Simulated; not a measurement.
Molecular dynamics on a 2×2×2 supercell (24 atoms) of MgF₂ (fluorite), relaxed with r2SCAN. Forces come from r2SCAN in a PAW code: a Nosé-Hoover thermostat at fixed volume, 300 K, steps of 1.5 fs. Computed, non-magnetic; the trajectory is short and the cell small, so nothing here is a converged average. The structure comes from a prototype and may be hypothetical.

```yaml
crystal:
  lattice:
    - [0.0, 4.9226750181, 4.9226750181]
    - [4.9226750181, 0.0, 4.9226750181]
    - [4.9226750181, 4.9226750181, 0.0]
  atoms:
    - { symbol: Mg, position: [0.0, 0.0, 0.0] }
    - { symbol: F, position: [0.125, 0.125, 0.125] }
    - { symbol: F, position: [0.375, 0.375, 0.375] }
    - { symbol: Mg, position: [0.0, 0.0, 0.5] }
    - { symbol: F, position: [0.125, 0.125, 0.625] }
    - { symbol: F, position: [0.375, 0.375, 0.875] }
    - { symbol: Mg, position: [0.0, 0.5, 0.0] }
    - { symbol: F, position: [0.125, 0.625, 0.125] }
    - { symbol: F, position: [0.375, 0.875, 0.375] }
    - { symbol: Mg, position: [0.0, 0.5, 0.5] }
    - { symbol: F, position: [0.125, 0.625, 0.625] }
    - { symbol: F, position: [0.375, 0.875, 0.875] }
    - { symbol: Mg, position: [0.5, 0.0, 0.0] }
    - { symbol: F, position: [0.625, 0.125, 0.125] }
    - { symbol: F, position: [0.875, 0.375, 0.375] }
    - { symbol: Mg, position: [0.5, 0.0, 0.5] }
    - { symbol: F, position: [0.625, 0.125, 0.625] }
    - { symbol: F, position: [0.875, 0.375, 0.875] }
    - { symbol: Mg, position: [0.5, 0.5, 0.0] }
    - { symbol: F, position: [0.625, 0.625, 0.125] }
    - { symbol: F, position: [0.875, 0.875, 0.375] }
    - { symbol: Mg, position: [0.5, 0.5, 0.5] }
    - { symbol: F, position: [0.625, 0.625, 0.625] }
    - { symbol: F, position: [0.875, 0.875, 0.875] }
kpoints:
  mp_grid: { grid: [2, 2, 2] }
hamiltonian:
  xc: r2scan
scf:
  occupations: { method: fermi_dirac, width: 0.026 }
md:
  ensemble: nvt_nose_hoover
  temperature: 300
  timestep: 1.5
  n_steps: 40
  initial_velocities: maxwell_boltzmann
  seed: 7217
```

Command: `dft run input.yaml --threads 4 --pin off --max-ram 3686MiB --backend cpu --events-out ev --progress --plain --runs-dir out`. It took 4.6 min on 4 threads of Arm Neoverse V1 (shared host), load about 0.5 per core; peak host memory 1.6 GiB.

| step | t (fs) | T (K) | free energy F from step 0 (meV/atom) | kinetic energy (meV/atom) | largest force (eV/Å) |
| --- | --- | --- | --- | --- | --- |
| 0 | 0 | 300 | 0.0 | 37.2 | 0.00 |
| 1 | 1.5 | 297 | 0.3 | 36.8 | 0.17 |
| 2 | 3 | 289 | 1.3 | 35.8 | 0.35 |
| 3 | 4.5 | 276 | 2.9 | 34.2 | 0.53 |
| 4 | 6 | 259 | 5.1 | 32.1 | 0.71 |
| 5 | 7.5 | 238 | 7.7 | 29.5 | 0.89 |
| 6 | 9 | 214 | 10.7 | 26.5 | 1.07 |
| 7 | 10.5 | 188 | 13.9 | 23.3 | 1.24 |
| 8 | 12 | 162 | 17.1 | 20.1 | 1.40 |
| 9 | 13.5 | 137 | 20.3 | 17.0 | 1.53 |
| 10 | 15 | 114 | 23.1 | 14.2 | 1.65 |
| 11 | 16.5 | 95 | 25.6 | 11.8 | 1.73 |
| 12 | 18 | 80 | 27.4 | 9.9 | 1.78 |
| 13 | 19.5 | 70 | 28.7 | 8.7 | 1.79 |
| 14 | 21 | 65 | 29.3 | 8.1 | 1.76 |
| 15 | 22.5 | 66 | 29.2 | 8.2 | 1.70 |
| 16 | 24 | 72 | 28.4 | 9.0 | 1.59 |
| 17 | 25.5 | 83 | 27.2 | 10.3 | 1.46 |
| 18 | 27 | 97 | 25.5 | 12.0 | 1.30 |
| 19 | 28.5 | 114 | 23.4 | 14.1 | 1.17 |
| 20 | 30 | 132 | 21.3 | 16.3 | 1.05 |
| 21 | 31.5 | 150 | 19.1 | 18.6 | 0.92 |
| 22 | 33 | 168 | 17.0 | 20.8 | 0.81 |
| 23 | 34.5 | 184 | 15.1 | 22.8 | 0.80 |
| 24 | 36 | 198 | 13.5 | 24.5 | 0.85 |
| 25 | 37.5 | 209 | 12.2 | 25.9 | 0.90 |
| 26 | 39 | 218 | 11.3 | 27.0 | 0.94 |
| 27 | 40.5 | 223 | 10.7 | 27.7 | 0.98 |
| 28 | 42 | 226 | 10.5 | 28.0 | 1.00 |
| 29 | 43.5 | 226 | 10.7 | 28.1 | 1.01 |
| 30 | 45 | 225 | 11.1 | 27.8 | 1.02 |
| 31 | 46.5 | 221 | 11.6 | 27.4 | 1.01 |
| 32 | 48 | 217 | 12.4 | 26.8 | 0.98 |
| 33 | 49.5 | 212 | 13.2 | 26.2 | 1.00 |
| 34 | 51 | 206 | 14.0 | 25.6 | 1.06 |
| 35 | 52.5 | 201 | 14.8 | 25.0 | 1.10 |
| 36 | 54 | 197 | 15.4 | 24.5 | 1.13 |
| 37 | 55.5 | 195 | 16.0 | 24.1 | 1.15 |
| 38 | 57 | 193 | 16.3 | 23.9 | 1.15 |
| 39 | 58.5 | 194 | 16.4 | 24.0 | 1.17 |
| 40 | 60 | 196 | 16.4 | 24.2 | 1.28 |

The temperature starts at 300 K, is lowest at step 14 (65 K, 21 fs) and ends at 196 K. The thermostat hasn't had time to restore it. The atoms start on their lattice sites with kinetic energy alone, so much of it first passes into potential energy. By the last step the atoms have moved 0.15 Å in the root mean square, the drift of the whole cell taken out, 0.26 Å at most.

Positions (Å) and forces (eV/Å) at step 40:
```
Mg   0.023  -0.027  -0.021     0.185   0.141   0.001
F    1.133   1.274   1.115    -0.507  -0.246  -0.285
F    3.755   3.622   3.683    -1.052   0.098  -0.528
Mg   2.445   2.421   0.011    -0.274   0.055   0.126
F    3.788   3.674   1.185     0.430   0.039  -0.200
F    6.217   6.211   3.632    -0.452   0.384  -0.340
Mg   2.513  -0.009   2.583    -0.317   0.034  -0.379
F    3.680   1.227   3.859     0.144  -0.863   0.133
F    6.269   3.697   6.180     0.286   0.213  -0.298
Mg   4.925   2.475   2.370    -0.238   0.446   0.356
F    6.043   3.858   3.609     0.845  -0.508   0.488
F    8.485   6.153   6.336     0.236   0.050  -0.119
Mg  -0.059   2.403   2.484     0.562   0.244  -0.156
F    1.187   3.731   3.716     0.033   0.339  -0.058
F    3.552   6.086   6.263     0.365   0.429   0.307
Mg   2.440   4.939   2.420    -0.265  -0.584   0.706
F    3.657   6.063   3.844    -0.060   0.304  -0.118
F    6.381   8.615   6.142    -0.539   0.327   0.237
Mg   2.514   2.457   4.993     0.140   0.304  -0.564
F    3.857   3.648   6.082     0.244  -0.029   0.451
F    6.050   6.260   8.396     0.971  -0.348   0.764
Mg   4.942   4.963   4.917    -0.141  -0.638  -0.042
F    6.060   6.210   6.041    -0.280  -0.272  -0.335
F    8.579   8.524   8.596    -0.315   0.082  -0.148
```
